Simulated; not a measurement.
## GeSb2Te4 (R3m): a band-gap study from PBE to G0W0 at the band limit

Aim: a best estimate of the quasiparticle gap of GeSb2Te4 (R3m), with each correction and its cost laid out.

Calculated with an electronic-structure code; density functionals, hybrids, G0W0, plane waves, PAW.

**1. The structure**

Symmetry: R3m, No. 160, trigonal system. Conventional cell: a = 4.309 Å, b = 4.309 Å, c = 41.691 Å, α = 90.00°, β = 90.00°, γ = 120.00°. Ge has 6 Te at 2.86 to 3.32 Å nearest. Nearest to Sb lie 6 Te at 3.02 to 3.21 Å. Sb has 6 Te at 3.03 to 3.16 Å nearest. Nearest to Te lie 3 Ge at 2.86 Å. Te has 3 Sb at 3.02 Å nearest. Nearest to Te lie 6 Sb at 3.16 to 3.21 Å. Farther neighbours and most contacts between anions are not listed.

The cell and positions are those that the Materials Project relaxed with its own functionals (PBE, PBE+U or r2SCAN), kept fixed. At the settings of the band run the largest force is still 0.09 eV/Å. Spin-orbit coupling is left out unless a step names it.

**2. PBE bands**

Levels along a band path, at the cheap level, show where the edges lie and whether the meshes to come will hold them.

This step: DFT, PBE, plane waves, PAW; PAW set soft_1.

input.yaml

```yaml
crystal:
  lattice:
    - [2.1547300807, 1.2440339921, 13.8970814052]
    - [-2.1547300807, 1.2440339921, 13.8970814052]
    - [0.0, -2.4880679842, 13.8970814052]
  atoms:
    - { symbol: Ge, position: [0.570457, 0.570457, 0.570457] }
    - { symbol: Sb, position: [0.426528, 0.426528, 0.426528] }
    - { symbol: Sb, position: [0.997988, 0.997988, 0.997988] }
    - { symbol: Te, position: [0.86977, 0.86977, 0.86977] }
    - { symbol: Te, position: [0.134165, 0.134165, 0.134165] }
    - { symbol: Te, position: [0.71137, 0.71137, 0.71137] }
    - { symbol: Te, position: [0.289721, 0.289721, 0.289721] }
kpoints:
  mp_grid: { grid: [6, 6, 6] }
  band_path:
    path:
      - [[0.0, 0.0, 0.0], [0.5, 0.5, 0.5], [0.82799106, 0.17200894, 0.5]]
      - [[0.5, -0.17200894, 0.17200894], [0.5, 0.0, 0.0], [0.0, 0.0, 0.0], [0.33600447, -0.33600447, 0.0]]
      - [[0.66399553, 0.0, 0.33600447], [0.5, 0.0, 0.5], [0.0, 0.0, 0.0]]
    npoints: 10
hamiltonian:
  xc: pbe
  pseudopotentials: { kind: paw, paw: { folder: soft_1 } }
scf:
  occupations: { method: fermi_dirac, width: 0.02 }
  n_extra_bands: 6
output:
  eigenvalues: true
  forces: true
  stress: true
  write_density: true
  write_potential: true
  elf: true
  volumetric_format: npy
```

Launch:

```console
dft run input.yaml --threads 2 --pin off --max-ram 73728MiB --backend cuda --events-out ev --progress --plain --runs-dir out --devices 1 --max-vram 13GiB
```

Numbers of over 12 decimals in the logs are rounded to 6 here.

What it wrote:

```text
basis.fft_grid_basis auto: the FFT boxes are laid along the combinations [[1, -1, 0], [0, 1, 0], [0, -1, 1]] of the cell's own vectors, 4.309, 14.118 and 4.309 Å long. The dense box has 30×96×30 points. Along the cell's own vectors, as sized, it would have 96×96×96, 10.24 times as many. Of the 6 symmetry operations that the crystal satisfies within crystal.symmetry.tolerance (time reversal apart; of a slab, those tha [...]
scf.n_extra_bands = 6 over 54 filled bands (N_el = 108.0): the run solves 60 bands
GPUs: using 1 of 1 available (devices: 1).
Engine: dft, x86_64-unknown-linux-gnu
Pseudopotentials: kind: paw
Pseudopotential: Ge, paw, valence charge 14, recommended cutoff 420 eV (normal), soft_1/Ge.paw
Pseudopotential: Sb, paw, valence charge 15, recommended cutoff 420 eV (normal), soft_1/Sb.paw
Pseudopotential: Te, paw, valence charge 16, recommended cutoff 420 eV (normal), soft_1/Te.paw
Functional definition: PBE
  parameter kappa = 0.804
  parameter beta = 0.066725
  exchange = pbe_x(kappa = kappa, mu = beta*pi^2/3)
  correlation = pbe_c(beta = beta)
device memory: the entry about to start is reckoned to put 3.9 GiB on a device that reports 66.7 GiB free (of which the cap on the GPU budget leaves the run 13.0 GiB)
GPU FFT provider: cuFFT
GPU libraries: cuBLAS 13.8.2, cuFFT 12.4.0, cuSOLVER 12.3.4
Crystal: 7 atoms, lattice volume = 223.512 Å³
Basis set: ecut = 420 eV, 4337 PW (Γ), FFT grids on a1−a2, a2, −a2+a3, exchange–correlation on 60×192×60 points (8 copies of the dense FFT grid, shifted against one another)
Bands: 60, of which v1, the nominal top of the filled ones, is band 54 counted from 1 (53 counted from 0)
Symmetry: 6 space group operations
Space group: R3m (ITA 160), of the structure as read, at distance tolerance 6.1e-5 Å
k-points: 32 of 216 (time reversal used)
Non-local potential: Ge, projectors of the file, l = 0: 2, l = 1: 2, l = 2: 3, l = 3: 1
Non-local potential: Sb, projectors of the file, l = 0: 2, l = 1: 2, l = 2: 2, l = 3: 1
Non-local potential: Te, projectors of the file, l = 0: 2, l = 1: 2, l = 2: 2, l = 3: 1
PAW form: soft (Blöchl's): semilocal exchange-correlation on the pseudo side does not see the compensation charge
PAW one-centre angular grid: Ge, 590 points (default); XC on 64 Gauss nodes
PAW one-centre angular grid: Sb, 590 points (default); XC on 64 Gauss nodes
PAW one-centre angular grid: Te, 590 points (default); XC on 64 Gauss nodes
Initial density: superposition of atomic densities (chi_scale 0.1, normalization cell, long waves kept (reshape's long-wave potential 0.10 eV rms))
Initial wavefunctions: pseudopotential atomic-orbital guess
GPU buffer pool allocated for 86400 grid points (all kernels)
GPU transforms: local potential and band sums: pruned to the plane-wave sphere, on 30×96×30
Functional: x = pbe(κ = 0.804, μ = 0.219515), c = pbe(β = 0.066725)
SCF iter   1: F=—  HF=-45185.299002 eV  |F-HF|=—  |Δ(HF+E_count)|=         —  Δρ=1.51e-2  dr2=1.89e0  ethr=3.10e-3  ⟨swp⟩=6.7  Hψ=7520  notcnv=0
preconditioner: auto → Resta (q_TF=auto, 2.417 Å⁻¹)  ε∞=5.5  [insulator: Δε(μ)=0.449 eV  Ē_g=7.202 eV  σ=0.020 eV  W_gap=1.00  n_scr=58 (ndim 8)  ℏωp=15.3 eV  f_vac=0.008  D(μ)=0.00/eV (n_scr^D=0)  ε∞_Penn≈5.5]
SCF iter   2: F=—  HF=-45185.133704 eV  |F-HF|=—  |Δ(HF+E_count)|=   1.65e-1  Δρ=8.82e-3  dr2=3.22e-1  ethr=1.75e-3  ⟨swp⟩=2.8  Hψ=2521  notcnv=0  defer=38
SCF iter   3: F=—  HF=-45185.113788 eV  |F-HF|=—  |Δ(HF+E_count)|=   1.99e-2  Δρ=5.01e-3  dr2=9.05e-2  ethr=2.98e-4  ⟨swp⟩=3.0  Hψ=2437  notcnv=0  defer=39
SCF iter   4: F=—  HF=-45185.112533 eV  |F-HF|=—  |Δ(HF+E_count)|=   1.25e-3  Δρ=1.13e-3  dr2=6.14e-3  ethr=8.38e-5  ⟨swp⟩=2.7  Hψ=2342  notcnv=0  defer=39
SCF iter   5: F=—  HF=-45185.113358 eV  |F-HF|=—  |Δ(HF+E_count)|=   8.25e-4  Δρ=4.52e-4  dr2=4.64e-3  ethr=5.69e-6  ⟨swp⟩=2.2  Hψ=2699  notcnv=0  defer=38
SCF iter   6: F=—  HF=-45185.113462 eV  |F-HF|=—  |Δ(HF+E_count)|=   1.04e-4  Δρ=2.09e-4  dr2=3.49e-4  ethr=4.30e-6  ⟨swp⟩=2.0  Hψ=2066  notcnv=0  defer=38
SCF iter   7: F=—  HF=-45185.113707 eV  |F-HF|=—  |Δ(HF+E_count)|=   2.45e-4  Δρ=8.04e-5  dr2=2.66e-5  ethr=3.23e-7  ⟨swp⟩=2.1  Hψ=2610  notcnv=0  defer=37
SCF iter   8: F=—  HF=-45185.113950 eV  |F-HF|=—  |Δ(HF+E_count)|=   2.43e-4  Δρ=2.79e-5  dr2=2.38e-6  ethr=2.46e-8  ⟨swp⟩=2.0  Hψ=2807  notcnv=0  defer=37
SCF iter   9: F=—  HF=-45185.113951 eV  |F-HF|=—  |Δ(HF+E_count)|=   1.43e-6  Δρ=1.11e-5  dr2=3.08e-7  ethr=2.20e-9  ⟨swp⟩=2.0  Hψ=2910  notcnv=0  defer=37
SCF iter  10: F=-45185.113952 eV  HF=-45185.113952 eV  |F-HF|=9.60e-8  |Δ(HF+E_count)|=   1.85e-7  Δρ=4.45e-6  dr2=5.15e-8  ethr=9.26e-11  ⟨swp⟩=15.3  Hψ=17871  notcnv=0
SCF 1 converged in 10 iterations: F = -45185.113952 eV  dr2 = 5.15e-8
[...]
device memory: the entry about to start is reckoned to put 3.1 GiB on a device that reports 73.8 GiB free (of which the cap on the GPU budget leaves the run 13.0 GiB)
NSCF: frozen V_eff on 73 k-points
SCF converged after 10 iterations
Free energy (F): -45185.113952 eV
Harris-Foulkes:  -45185.113952 eV  (|F-HF|=9.60e-8)
Internal energy: -45185.113949 eV  (E = F + TS)
E sigma→0 (E₀):  -45185.113950 eV
Entropy (-TS):   -0.000003 eV (-0.000 meV/atom)
Fermi energy:    8.995404 eV
--- Per-component energies (eV) ---
  E_band       = -1567.794003
  E_kinetic    = 1099.165958
  E_local      = -12150.753202  (includes V_loc(G=0)·N_el)
  E_nonlocal   = 1250.608657
  E_hartree    = 5725.537976
  E_xc         = -759.045073
  E_vxc        = -653.208271  (∫ρ·V_xc dr)
  E_paw        = -29771.281144  (= ΣΔE_a)
  E_vpaw       = -2564.679422  (= ΣTr[D̂ρ^β])
  E_aug_tail   = 0.000646  (compensation charges beyond the density's cutoff)
  E_ewald      = -10579.347766
  E_smearing   = -0.000003  (= −TS)
  E_closure    = 0.000000  (closes the sum)
  Σ components = -45185.113952   (vs F -45185.113952, Δ=0.00e0)
--- Forces (eV/Å), atoms counted from 1 ---
  atom   1  Ge     0.00000000     0.00000000    -0.04871660
  atom   2  Sb     0.00000000     0.00000000     0.07059996
  atom   3  Sb     0.00000000     0.00000000    -0.06882569
  atom   4  Te     0.00000000    -0.00000000     0.09288219
  atom   5  Te     0.00000000     0.00000000    -0.03097712
  atom   6  Te     0.00000000    -0.00000000     0.01580664
  atom   7  Te     0.00000000    -0.00000000    -0.03075033
  max |Σ_I F_I| component: 1.90e-5 eV/Å
--- Stress (GPa, compression-positive) ---
        0.025528       0.000000      -0.000000
        0.000000       0.025528      -0.000000
       -0.000000      -0.000000       0.329623
  P = ⅓ Tr σ = 0.1269 GPa (1.269 kbar)
--- Band table (eV; the first three rows and the last of 32) ---
  k-point 0: bands = [... 50 lower, 7.5098, 7.5098, 7.8481, 8.7055, 9.3040, 9.3040, 9.3185, 10.1224, ... 2 higher]
  k-point 1: bands = [... 50 lower, 7.4139, 7.6539, 8.2435, 8.6386, 9.4832, 9.5430, 9.8419, 10.6164, ... 2 higher]
  k-point 2: bands = [... 50 lower, 6.7632, 7.3773, 7.6009, 7.9073, 9.8197, 9.9557, 10.5206, 10.7238, ... 2 higher]
  k-point 31: bands = [... 50 lower, 7.6268, 7.6268, 7.6322, 8.7822, 9.1986, 9.1986, 9.2619, 10.2490, ... 2 higher]
```

Run time: 17 s. Hardware: 1 × NVIDIA H100 80GB HBM3 (shared by 6 runs) with 2 threads of AMD EPYC 7R13 (Zen 3), shared host; peak memory 1.2 GiB; 6.7 s of CPU time.

Numbers from this step:

| Quantity | Value |
| --- | --- |
| pressure | 0.1269 GPa |
| filled bands | 54 |
| gap | 0.2852 eV |
| valence top at | k = (0.100, 0.000, 0.000) |
| conduction bottom at | k = (0.533, 0.467, 0.500) |
| least direct gap | 0.3115 eV |

The gap is indirect, with the least direct gap 0.03 eV higher.

The electronic bands at the labelled points (eV, zero at the top of the highest nominally filled band):

```
     point  band 51  band 52  band 53  band 54  band 55  band 56  band 57  band 58
         Γ    -1.31    -1.31    -0.97    -0.11     0.48     0.48     0.50     1.30
   halfway    -1.23    -1.23    -1.06    -0.08     0.43     0.43     0.47     1.41
         T    -1.19    -1.19    -1.19    -0.04     0.38     0.38     0.44     1.43
   halfway    -1.66    -1.30    -0.98    -0.40     0.70     1.42     1.53     2.06
        H2    -2.31    -1.39    -1.13    -0.80     0.99     1.41     1.49     2.85
jump to H0    -2.31    -1.39    -1.13    -0.80     0.99     1.41     1.49     2.85
   halfway    -2.16    -1.45    -0.86    -0.71     0.77     0.88     1.20     2.62
         L    -1.73    -1.58    -1.33    -1.04     0.72     0.95     1.19     1.85
   halfway    -1.68    -1.30    -0.81    -0.58     0.93     0.98     1.35     1.89
         Γ    -1.31    -1.31    -0.97    -0.11     0.48     0.48     0.50     1.30
   halfway    -1.10    -1.06    -0.99    -0.45     0.87     1.07     1.11     1.78
        S0    -2.21    -1.53    -0.94    -0.93     1.08     1.18     1.74     2.60
jump to S2    -2.21    -1.53    -0.94    -0.93     1.08     1.18     1.74     2.60
   halfway    -2.10    -1.63    -1.11    -1.03     1.21     1.31     1.77     2.13
         F    -2.37    -1.97    -1.35    -0.46     0.35     0.87     1.69     1.90
   halfway    -1.28    -1.19    -1.04    -0.45     0.79     1.05     1.22     1.87
         Γ    -1.31    -1.31    -0.97    -0.11     0.48     0.48     0.50     1.30
```

Electrostatic potential energy in the ac plane of the conventional cell at fractional y = 0.000, with atoms of Ge and Sb and Te within 0.2 Å of it. With pseudopotentials it is smooth inside the atoms' cores, unlike the true potential.

Ten even steps from '_' (-21 eV) to '@' (13 eV), each cell a mean:
```
::--==##%%%%%%%%%%%%%%**----
@@@@@@@@@@@@%%%%%%@@@@@@@@@@
**++++##@@@@@@%%@@@@%%**++**
**++==##@@@@@@@@@@@@%%++==**
@@@@@@@@@@@@%%%%%%@@@@@@@@@@
@@@@@@@@@@%%%%%%%%%%@@@@@@@@
**++--**%%@@@@@@@@@@%%==--**
**++**##%%@@%%%%%%@@%%##++++
@@@@@@@@@@%%%%%%%%%%@@@@@@@@
####%%@@@@@@@@@@@@@@@@%%%%##
----==##%%@@@@@@@@@@%%**==--
@@@@@@@@@@@@@@%%@@@@@@@@@@@@
@@@@@@@@@@@@%%%%%%@@@@@@@@@@
____..++%%@@@@@@@@%%##--____
****##%%@@@@%%%%%%@@@@%%##**
@@@@@@@@@@%%%%%%%%%%@@@@@@@@
**++==##%%%%%%%%%%%%%%++==++
**++==##@@@@@@@@@@@@%%**==++
@@@@@@@@@@%%%%%%%%@@@@@@@@@@
@@@@@@@@@@@@@@@@@@@@@@@@@@@@
**==::++%%@@@@@@@@@@##--::++
****##%%%%%%%%%%%%%%%%%%****
@@@@@@@@@@%%%%%%%%@@@@@@@@@@
::--==##%%@@@@@@@@@@%%**----
```
Columns run along a (4.3 Å; values clipped at the 3rd and 97th percentile), rows up along c (41.7 Å), edges of the conventional cell, whose origin can differ from the input's. Atoms in or near the plane, at fractional coordinates: Ge at (0.00, 0.57), Sb at (0.00, 0.43), Sb at (0.00, 0.00), Te at (0.00, 0.87), Te at (0.00, 0.13), Te at (0.00, 0.71), Te at (0.00, 0.29).

Valence density in the ac plane of the conventional cell at fractional y = 0.000, with atoms of Ge and Sb and Te within 0.2 Å of it. It is the smooth field of the valence electrons, not physical close to the nuclei.

Values in e/Å³, 24 rows by 14 columns, each cell a mean:
```
 4  2  1  0  0  0  0  0  0  0  0  0  1  3
 0  0  0  0  0  0  0  0  0  0  0  0  0  0
 3  2  1  0  0  0  0  0  0  0  0  0  1  3
 6  3  1  0  0  0  0  0  0  0  0  1  2  5
 0  0  0  0  0  0  0  0  0  0  0  0  0  0
 0  0  0  0  0  0  0  0  0  0  0  0  0  0
 7  4  1  0  0  0  0  0  0  0  0  1  2  5
 2  1  1  0  0  0  0  0  0  0  0  0  1  2
 0  0  0  0  0  0  0  0  0  0  0  0  0  0
 1  0  0  0  0  0  0  0  0  0  0  0  0  1
14  5  1  0  0  0  0  0  0  0  0  0  2  9
 0  0  0  0  0  0  0  0  0  0  0  0  0  0
 0  0  0  0  0  0  0  0  0  0  0  0  0  0
 7  4  1  0  0  0  0  0  0  0  0  1  2  6
 1  0  0  0  0  0  0  0  0  0  0  0  0  1
 0  0  0  0  0  0  0  0  0  0  0  0  0  0
 5  3  1  0  0  0  0  0  0  0  0  0  1  4
 4  3  1  0  0  0  0  0  0  0  0  0  1  4
 0  0  0  0  0  0  0  0  0  0  0  0  0  0
 0  0  0  0  0  0  0  0  0  0  0  0  0  0
 8  5  1  0  0  0  0  0  0  0  0  1  2  6
 1  1  0  0  0  0  0  0  0  0  0  0  0  1
 0  0  0  0  0  0  0  0  0  0  0  0  0  0
 4  2  1  0  0  0  0  0  0  0  0  0  1  3
```
Columns run along a (4.3 Å), rows up along c (41.7 Å), edges of the conventional cell, whose origin can differ from the input's. Atoms in or near the plane, at fractional coordinates: Ge at (0.00, 0.57), Sb at (0.00, 0.43), Sb at (0.00, 0.00), Te at (0.00, 0.87), Te at (0.00, 0.13), Te at (0.00, 0.71), Te at (0.00, 0.29).

**3. PBE+SOC**

Spin-orbit coupling can split or shift the edges; a non-collinear run measures by how much.

This step: DFT, PBE with spin-orbit coupling, plane waves, PAW; PAW set soft_1.

input.yaml

```yaml
crystal:
  lattice:
    - [2.1547300807, 1.2440339921, 13.8970814052]
    - [-2.1547300807, 1.2440339921, 13.8970814052]
    - [0.0, -2.4880679842, 13.8970814052]
  atoms:
    - { symbol: Ge, position: [0.570457, 0.570457, 0.570457] }
    - { symbol: Sb, position: [0.426528, 0.426528, 0.426528] }
    - { symbol: Sb, position: [0.997988, 0.997988, 0.997988] }
    - { symbol: Te, position: [0.86977, 0.86977, 0.86977] }
    - { symbol: Te, position: [0.134165, 0.134165, 0.134165] }
    - { symbol: Te, position: [0.71137, 0.71137, 0.71137] }
    - { symbol: Te, position: [0.289721, 0.289721, 0.289721] }
kpoints:
  mp_grid: { grid: [6, 6, 6] }
  band_path:
    path:
      - [0.0, 0.0, 0.0]
      - [0.5, 0.5, 0.5]
      - [0.82799106, 0.17200894, 0.5]
      - [0.5, -0.17200894, 0.17200894]
      - [0.5, 0.0, 0.0]
      - [0.33600447, -0.33600447, 0.0]
      - [0.66399553, 0.0, 0.33600447]
      - [0.5, 0.0, 0.5]
      - [0.1, 0.0, 0.0]
      - [0.532799106, 0.467200894, 0.5]
      - [0.033600447, -0.033600447, 0.0]
    npoints: 1
hamiltonian:
  xc: pbe
  pseudopotentials: { kind: paw_fr, paw: { folder: soft_1 } }
scf:
  occupations: { method: fermi_dirac, width: 0.02 }
  n_extra_bands: 12
magnetization:
  noncollinear: true
  spin_orbit: true
output:
  eigenvalues: true
  forces: true
  stress: true
```

What it wrote:

```text
[...]
GPUs: using 1 of 1 available (devices: 1).
[...]
non-collinear run that drives no moment, with spin-orbit: no starting moment large enough to seed its density (crystal.atoms[].spin), no starting occupations that ask for one, no magnetisation constraint and no magnetic field, so the semilocal B_xc is pinned to zero
[...]
k-point 0: bands = [... 104 lower, 7.9488, 7.9488, 8.6620, 8.6620, 8.9577, 8.9577, 9.4674, 9.4674, ... 8 higher]
  k-point 1: bands = [... 104 lower, 8.2598, 8.2702, 8.5754, 8.7238, 9.2827, 9.3036, 9.7053, 9.7167, ... 8 higher]
  k-point 2: bands = [... 104 lower, 7.6571, 7.6866, 7.9341, 7.9708, 9.6401, 9.6538, 10.1136, 10.1137, ... 8 higher]
  k-point 31: bands = [... 104 lower, 7.8841, 7.8841, 8.6412, 8.6412, 9.0251, 9.0251, 9.3483, 9.3483, ... 8 higher]
[key lines of the parts left out:]
SCF converged after 10 iterations
Magnetization: |M| = 0.0000 μB,  M = (+0.0000, +0.0000, +0.0000) μB
Free energy (F): -45200.889443 eV
Fermi energy:    8.935397 eV
P = ⅓ Tr σ = 0.2429 GPa (2.429 kbar)
```

The job ended after 19 s (1 × NVIDIA H100 80GB HBM3 (shared by 6 runs) with 2 threads; peak memory 1.3 GiB; 31 s of CPU time).

This step gave:

```
pressure             : 0.2429 GPa
gap                  : 0.02224 eV
valence top at       : k = (0.167, 0.167, 0.333)
conduction bottom at : k = (0.034, -0.034, 0.000)
least direct gap     : 0.04317 eV
```

The gap by band count is 0.02 eV. The coupling has all but closed it or inverted the bands, so the difference from PBE may be no measure of the shift, and the valence top moves to (0.167, 0.167, 0.333), and the conduction bottom moves to (0.034, -0.034, 0.000).

**4. HSE06**

The screened hybrid is the usual rung above semilocal functionals: a quarter of exact exchange, cut off beyond a few ångström.

This step: DFT, HSE06, plane waves, PAW; PAW set soft_1.

input.yaml: that of step 3 with these lines changed.

```diff
@@ -14,3 +14,3 @@
 kpoints:
-  mp_grid: { grid: [6, 6, 6] }
+  mp_grid: { grid: [4, 4, 4] }
   band_path:
@@ -30,13 +30,8 @@
 hamiltonian:
-  xc: pbe
-  pseudopotentials: { kind: paw_fr, paw: { folder: soft_1 } }
+  xc: hse06
+  pseudopotentials: { kind: paw, paw: { folder: soft_1 } }
 scf:
-  occupations: { method: fermi_dirac, width: 0.02 }
-  n_extra_bands: 12
-magnetization:
-  noncollinear: true
-  spin_orbit: true
+  occupations: { method: fixed }
+  n_extra_bands: 6
 output:
   eigenvalues: true
-  forces: true
-  stress: true
```

What it wrote:

```text
[...]
GPUs: using 1 of 1 available (devices: 1).
[...]
davidson cushion auto → on  (no smearing: the cushion is to keep the highest requested band from converging to the state above it; pin scf.eigensolver.cushion to override)
[...]
GPU FFT provider: cuFFT
GPU libraries: cuBLAS 13.8.2, cuFFT 12.4.0, cuSOLVER 12.3.4
Crystal: 7 atoms, lattice volume = 223.512 Å³
Basis set: ecut = 420 eV, 4337 PW (Γ), FFT grids on a1−a3, a2−a3, a3
[...]
Fermi energy:    8.753593 eV
[...]
--- Band table (eV; the first three rows and the last of 13) ---
  k-point 0: bands = [... 50 lower, 7.0951, 7.0951, 7.7040, 8.6096, 9.3144, 9.3144, 9.3331, 10.2585, ... 2 higher]
  k-point 1: bands = [... 50 lower, 6.7438, 7.0844, 7.7403, 8.0291, 9.8408, 9.8625, 10.3060, 10.9312, ... 2 higher]
  k-point 2: bands = [... 50 lower, 6.6500, 6.7785, 7.1547, 7.5149, 9.6271, 9.8684, 10.0866, 10.8806, ... 2 higher]
  k-point 12: bands = [... 50 lower, 7.2097, 7.2097, 7.3835, 8.7536, 9.2093, 9.2093, 9.2213, 10.4100, ... 2 higher]
[key lines of the parts left out:]
Free energy (F): -45211.808108 eV
```

It took 88 s on 1 × NVIDIA H100 80GB HBM3 (shared by 6 runs) with 2 threads; peak memory 2.2 GiB.

This step gave:

| Quantity | Value |
| --- | --- |
| gap | 0.3897 eV |
| valence top at | T |
| conduction bottom at | k = (0.533, 0.467, 0.500) |
| least direct gap | 0.4557 eV |

The gap stands +0.10 eV against PBE, and the valence top moves to (0.500, 0.500, 0.500).

[end of part 1 of 2]

[Paths, hosts, dates, memory and timing lines, banners, echoed tables and standing remarks are left out of the program output.]

[Logs are printed without paths, hosts, clocks, repeated set-up lines and the standing remarks that a program may print on its own settings, such as how far it seeks lower states.]

[Runs of the session that timed out or met a known fault of the program may be left out.]

[Cells called generated may have been cut or substituted from an entry of the Crystallography Open Database or the Materials Project.]

[Hosts, paths, dates, database ids (printed as entryN), source tags and the programs' standing remarks are cut or masked in the printed files.]
